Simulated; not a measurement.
# Structure relaxation of Li2Bi

Method: DFT PBE, scalar-relativistic, plane waves, PAW. Cutoff 420 eV, Γ-centred k mesh, Gaussian smearing, no spin polarisation in the final step.

The start puts Li2Bi on the Fe2P structure type (P-62m, No. 189), with Bi in place of P, Li in place of Fe, at a guessed volume.

```
Li Bi
1.0
     6.55427    0.00000    0.00000
    -3.27713    5.67616    0.00000
     0.00000    0.00000    3.83308
Li Bi
6 3
Cartesian
  1.6779 0.0000 0.0000
  2.4382 4.2230 0.0000
  -0.8390 1.4531 0.0000
  3.8605 0.0000 1.9165
  1.3469 2.3329 1.9165
  -1.9302 3.3433 1.9165
  0.0000 3.7841 0.0000
  3.2771 1.8921 0.0000
  0.0000 0.0000 1.9165
```

Steps on the 3×3×4 mesh (9 atoms). 10 of 10 steps are shown, and the free energy counts from the last. Trial steps that were taken back and renewals of the plane-wave basis can be among the rows.

```csv
step,ΔF (meV/atom),V (Å³/atom),P (GPa),largest force component (eV/Å)
1,331.3,15.84,17.47,0.536
2,153.3,18.03,8.25,0.204
3,75.0,20.27,2.77,0.026
4,33.8,21.62,0.06,0.082
5,16.3,21.87,-0.98,0.040
6,13.8,21.41,-0.36,0.048
7,13.3,21.31,-0.16,0.036
8,2.3,21.31,0.78,0.034
9,0.0,21.77,0.15,0.004
10,0.0,21.77,0.14,0.003
```

Steps on the 3×3×6 mesh (9 atoms). 6 of 6 steps are shown, and the free energy counts from the last.

| step | ΔF (meV/atom) | V (Å³/atom) | P (GPa) | largest force component (eV/Å) |
| --- | --- | --- | --- | --- |
| 1 | 65.0 | 21.77 | -0.12 | 0.138 |
| 2 | 27.1 | 21.58 | -0.18 | 0.180 |
| 3 | 2.2 | 21.20 | 0.26 | 0.087 |
| 4 | 3.1 | 21.55 | -0.17 | 0.113 |
| 5 | 0.0 | 21.37 | 0.02 | 0.014 |
| 6 | 0.0 | 21.37 | 0.02 | 0.014 |

Steps on the 6×6×12 mesh (9 atoms). 4 of 5 steps are shown, and the free energy counts from the last.

| step | ΔF (meV/atom) | V (Å³/atom) | P (GPa) | largest force component (eV/Å) |
| --- | --- | --- | --- | --- |
| 1 | 7.8 | 21.37 | 0.47 | 0.140 |
| 2 | 2.5 | 21.78 | -0.34 | 0.040 |
| 3 | 0.1 | 21.62 | -0.09 | 0.007 |
| 5 | 0.0 | 21.55 | 0.02 | 0.003 |

A final relaxation ran on a 6×6×12 mesh. The relaxed crystal, P-62m (No. 189):

```
Li Bi
1.0
     8.12166    0.00000    0.00000
    -4.06083    7.03357    0.00000
     0.00000    0.00000    3.39536
Li Bi
6 3
Direct
  0.29033 0.00000 0.00000
  0.70967 0.70967 0.00000
  0.00000 0.29033 0.00000
  0.63026 0.00000 0.50000
  0.36974 0.36974 0.50000
  0.00000 0.63026 0.50000
  0.33333 0.66667 0.00000
  0.66667 0.33333 0.00000
  0.00000 0.00000 0.50000
```

```yaml
Volume_per_atom: 21.55 Å³
Density: 5.72 g/cm³
Energy_over_the_elements: -0.50 eV/atom
Gap_on_the_6×6×12_mesh: 0 eV (a metal)
```

Energies over the elements count from the elements' standard structures at the same level, with no empirical corrections.

The final run used a 6×6×12 mesh on its 9-atom cell and 0.10 eV smearing. The k mesh leaves about 4 meV/atom of noise in metals. Spin–orbit coupling is left out.

Symmetry constrained the relaxation, so the result can be a saddle point.

Cost: 4 runs of about 2.7 core-minutes in all, on Intel Xeon 6975P-C (Granite Rapids) (shared hosts).